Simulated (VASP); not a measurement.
Input of a VASP 6.6.1 run:

File POSCAR:

```
HCl
1.0
    7.4168600000      0.0000000000      0.0000000000
    0.0000000000      7.4168600000      0.0000000000
    0.0000000000      0.0000000000      7.4168600000
Cl H
8 8
Direct
    0.6495471129      0.8140372071      0.6371968731
    0.9273196474      0.1442928679      0.0803709386
    0.7552117743      0.2724333478      0.5159730668
    0.3846910957      0.3089986868      0.8986956744
    0.7442098139      0.6288779888      0.1238259857
    0.1903770598      0.5060497299      0.3664353918
    0.1862378419      0.8808174888      0.7825413989
    0.4051984263      0.9809272388      0.2559843384
    0.7063231610      0.9782306798      0.6009281556
    1.0747674892      0.2406274353      0.0854404694
    0.7921950799      0.2817634417      0.3454157150
    0.3276184261      0.1721483215      0.8068104292
    0.6204242766      0.7474456846      0.1593801150
    0.0604164026      0.6166625769      0.3447550581
    0.3252184887      0.8291514199      0.6984087606
    0.4207845369      1.0890457687      0.1236641921
```

INCAR.step1

```
PREC     = Accurate       # precision mode
ENCUT    = 520            # plane-wave cutoff, eV
ISMEAR   = -1             # smearing method
SIGMA    = 0.05           # smearing width, eV
LREAL    = Auto         
LASPH    = T              # aspherical terms in the spheres
NELM     = 100            # most SCF steps
NBANDS   = 46             # bands
GGA      = PE             # functional
ALGO     = Normal         # electronic algorithm
EDIFF    = 1E-4           # SCF threshold, eV
LWAVE    = T              # write WAVECAR
LCHARG   = F              # write CHGCAR
```

INCAR.step2

```
PREC     = Accurate       # precision mode
ENCUT    = 520            # plane-wave cutoff, eV
EDIFF    = 1E-7           # SCF threshold, eV
ISMEAR   = -1             # smearing method
SIGMA    = 0.05           # smearing width, eV
LREAL    = Auto         
LASPH    = T              # aspherical terms in the spheres
NELM     = 100            # most SCF steps
ALGO     = Normal         # electronic algorithm
ISIF     = 2              # what is computed and relaxed
LWAVE    = F              # write WAVECAR
LCHARG   = F              # write CHGCAR
METAGGA  = R2SCAN         # meta-GGA
LMIXTAU  = T            
NBANDS   = 46             # bands
ISTART   = 1
```

KPOINTS

```
Automatic mesh
0
Gamma
  1 1 1
```

Potentials or basis: VASP PAW PBE potentials, release 64 (Cl, H).

Launch:

```sh
$ cat potpaw_PBE.64/Cl/POTCAR potpaw_PBE.64/H/POTCAR > POTCAR
$ cp INCAR.step1 INCAR
$ mpirun -np 1 vasp_gam > vasp.out
$ cp INCAR.step2 INCAR
$ mpirun -np 1 vasp_gam > vasp.out
```

Task: Estimate the largest force.

Result: 0.702 eV/Å.

Task: What does it give for the pressure?

Result: -0.1 GPa.

Stress tensor (GPa, compression positive):
```
-0.09 -0.38 -0.09
-0.38 -0.32 -0.04
-0.09 -0.04  0.19
```

Caveat: the PAW data sets were made with another functional, which shifts forces and pressure a little.

The r2SCAN single point behind this (16 atoms in its input) took 2.5 min of wall time on one MPI rank of Intel Xeon Platinum 8259CL (Skylake/Cascade Lake). The host was shared with other jobs.
